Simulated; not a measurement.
An input:

```yaml
crystal:
  lattice:
    - [-2.1699193597, 1.78712215, 1.5902901341]
    - [1.78712215, -2.1699193597, 1.5902901341]
    - [4.0049063901, 4.0049063901, -2.2913839248]
  atoms:
    - { symbol: Mg, position: [0.9584308932, 0.0415691068, 1.0] }
    - { symbol: Mg, position: [0.7915691068, 0.2084308932, 0.5] }
hamiltonian:
  xc: blyp
  pseudopotentials:
    kind: paw
    paw:
      Mg: "pseudopotentials/Mg.paw"
basis:
  ecutwfc: 420
  fft_grid_basis: typed
kpoints:
  mp_grid: { grid: [21, 21, 10], shift: [0, 0, 0] }
magnetization:
  spin_polarized: false
scf:
  occupations: { method: fermi_dirac, width: 0.1 }
output:
  write_density: true
  write_potential: true
  elf: true
  volumetric_format: npy
```

Output

```
Engine: dft, x86_64-unknown-linux-gnu
Pseudopotentials: kind: paw
Pseudopotential: Mg, paw, valence charge 10, recommended cutoff 420 eV (normal) 
Functional definition: BLYP
  parameter beta = 0.0042
  parameter a = 0.04918
  parameter b = 0.132
  parameter c = 0.2533
  parameter d = 0.349
  exchange = b88_x(beta = beta)
  correlation = lyp_c(a = a, b = b, c = c, d = d)
Crystal: 2 atoms, lattice volume = 46.934 Å³
Basis set: ecut = 420 eV, 941 PW (Γ), exchange–correlation on 48×48×90 points (8 copies of the dense FFT grid, shifted against one another)
Bands: 14, of which v1, the nominal top of the filled ones, is band 10 counted from 1 (9 counted from 0)
Symmetry: 4 space group operations
Space group: C2/c (ITA 15), of the structure as read, at distance tolerance 3.6e-5 Å
k-points: 1166 of 4410
Non-local potential: Mg, projectors of the file, l = 0: 3, l = 1: 2, l = 2: 1
PAW form: soft (Blöchl's): semilocal exchange-correlation on the pseudo side does not see the compensation charge
PAW frozen core: Mg, regenerated for the run's functional, and the local potential with it (the file was generated under x = pbe(κ = 0.804, μ = 0.2195149727645171), c = pbe(β = 0.06672455060314922))
PAW one-centre angular grid: Mg, 110 points (default); XC on 64 Gauss nodes
Initial density: superposition of atomic densities (neutral atoms: chi_scale 0, normalization atom), corrected by the library's trained network
Initial wavefunctions: pseudopotential atomic-orbital guess
Functional: x = b88, c = lyp
SCF iter   1: F=—  HF=-3853.543003 eV  |F-HF|=—  |Δ(HF+E_count)|=         —  Δρ=2.97e-3  dr2=5.41e-3  ethr=1.77e-3  ⟨swp⟩=5.0  Hψ=83541  notcnv=0
SCF iter   2: F=—  HF=-3853.542928 eV  |F-HF|=—  |Δ(HF+E_count)|=   7.52e-5  Δρ=2.19e-3  dr2=3.08e-3  ethr=2.71e-5  ⟨swp⟩=1.1  Hψ=25772  notcnv=0
SCF iter   3: F=—  HF=-3853.543580 eV  |F-HF|=—  |Δ(HF+E_count)|=   6.52e-4  Δρ=6.10e-4  dr2=2.72e-4  ethr=1.54e-5  ⟨swp⟩=1.1  Hψ=16445  notcnv=0
SCF iter   4: F=—  HF=-3853.543722 eV  |F-HF|=—  |Δ(HF+E_count)|=   1.42e-4  Δρ=6.24e-4  dr2=5.98e-5  ethr=1.36e-6  ⟨swp⟩=2.0  Hψ=28057  notcnv=0
SCF iter   5: F=—  HF=-3853.543635 eV  |F-HF|=—  |Δ(HF+E_count)|=   8.70e-5  Δρ=9.78e-5  dr2=1.70e-6  ethr=2.99e-7  ⟨swp⟩=2.0  Hψ=27895  notcnv=0
SCF iter   6: F=-3853.543634 eV  HF=-3853.543634 eV  |F-HF|=9.26e-9  |Δ(HF+E_count)|=   1.27e-6  Δρ=3.57e-6  dr2=3.82e-9  ethr=5.00e-10  ⟨swp⟩=1.0  Hψ=49456  notcnv=0
SCF 1 converged in 6 iterations: F = -3853.543634 eV  dr2 = 3.82e-9
SCF converged after 6 iterations
Free energy (F): -3853.543634 eV
Harris-Foulkes:  -3853.543634 eV  (|F-HF|=9.26e-9)
Internal energy: -3853.516482 eV  (E = F + TS)
E sigma→0 (E₀):  -3853.530058 eV
Entropy (-TS):   -0.027152 eV (-13.576 meV/atom)
Fermi energy:    5.918056 eV
--- Per-component energies (eV) ---
  E_band       = -716.173007
  E_kinetic    = 149.830852
  E_local      = -3252.676593  (includes V_loc(G=0)·N_el)
  E_nonlocal   = 184.407277
  E_hartree    = 1165.801280
  E_xc         = -55.020147
  E_vxc        = -71.250067  (∫ρ·V_xc dr)
  E_paw        = -593.279270  (= ΣΔE_a)
  E_vpaw       = -58.086553  (= ΣTr[D̂ρ^β])
  E_aug_tail   = -0.000002  (compensation charges beyond the density's cutoff)
  E_ewald      = -1452.584360
  E_core_change = 0.004480  (= ΣΔE_core)
  E_smearing   = -0.027152  (= −TS)
  E_closure    = 0.000000  (closes the sum)
  Σ components = -3853.543634   (vs F -3853.543634, Δ=0.00e0)
--- Band table (eV; the first three rows and the last of 1166) ---
  k-point 0: bands = ["-70.3558", "-70.3530", "-37.3207", "-37.2952", "-37.2950", "-37.2909", "-37.2905", "-37.2903", "-0.9205", "4.3805", "4.6678", "16.5163", "16.5428", "16.5804"]
  k-point 1: bands = ["-70.3557", "-70.3531", "-37.3200", "-37.2951", "-37.2949", "-37.2916", "-37.2906", "-37.2905", "-0.8645", "3.5025", "5.6419", "16.5561", "16.5826", "16.6257"]
  k-point 2: bands = ["-70.3555", "-70.3533", "-37.3179", "-37.2947", "-37.2946", "-37.2937", "-37.2909", "-37.2908", "-0.6967", "2.5937", "6.8388", "15.6834", "16.6744", "16.7006"]
  k-point 1165: bands = ["-70.3528", "-70.3528", "-37.3178", "-37.3178", "-37.2988", "-37.2988", "-37.2978", "-37.2978", "4.6215", "4.6215", "5.6602", "5.6602", "13.7185", "13.7185"]
```

Timing: the run behind this (2 atoms in its input) took 6 s on 2 threads of AMD EPYC 9R45 (Zen 5). The host was shared, and the program was a development build.
